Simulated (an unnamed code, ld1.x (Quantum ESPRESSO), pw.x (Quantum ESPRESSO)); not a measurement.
Equation-of-state test of one TM potential (Mg)

- Element: Mg (Z = 12)
- Generator: ld1.x (Quantum ESPRESSO) 7.5
- Type: norm-conserving Troullier–Martins (Kleinman–Bylander form)
- Functional: PBEsol
- Relativity: scalar-relativistic
- Frozen core: [Ne]
- Valence charge: 2
- Reference configuration: 3s2 3p0
- Partial waves: 3s (bound): rc 2.80 bohr; 3p (bound, empty): rc 2.35 bohr; 3d channel at -0.05 Ry: rc 2.85 bohr
- Local potential: the d channel
- Core correction: Bessel-smoothed model core inside 1.45 bohr

Crystal test: bcc Mg in pw.x 7.5, no spin, 13³ k-points, Fermi–Dirac smearing 0.01 Ry, cutoffs 50/200 Ry. The reference is all-electron LAPW (unnamed code) with the same functional, mesh and smearing; V0 and B0 come from Birch–Murnaghan fits to the pressures at five volumes. Errors are pseudo minus all-electron; Δ is the rms difference of the E(V) curves that follow from these fits, minima aligned, over ±6 % about the mean V0. Mesh and smearing are coarse, so the numbers serve the comparison and aren't converged zero-temperature values; the lattice is a test structure that the element need not adopt.

```
V (Å³/atom)  P all-electron (GPa)  P pseudo (GPa)
     21.324                  2.25            1.75
     21.885                  1.14            0.69
     22.446                  0.16           -0.26
     23.007                 -0.70           -1.09
     23.568                 -1.46           -1.82
```

All-electron: a0 = 3.559 Å (V0 = 22.55 Å³/atom), B0 = 36.1 GPa.

Pseudopotential: mean pressure error (GPa): -0.42; a0 (Å): 3.546; a0 error (%): -0.39; B0 error (%): +0.8; Δ (meV/atom): 2.1.

Task: At the middle volume, how do free energy and pressure move when the wave cutoff is lowered (ecutrho kept at four times it)?

Result:

| cutoff (Ry) | shift of F (meV/atom) | shift of P (GPa) |
| --- | --- | --- |
| 22 | +1.7 | -0.02 |
| 30 | +0.8 | -0.01 |
| 40 | +0.2 | +0.00 |

The run at the middle volume (84 k-points, 6 iterations) took about 5.7 s on one core of a shared host (Neoverse-V2, 96 threads, 371 GiB, load 36).
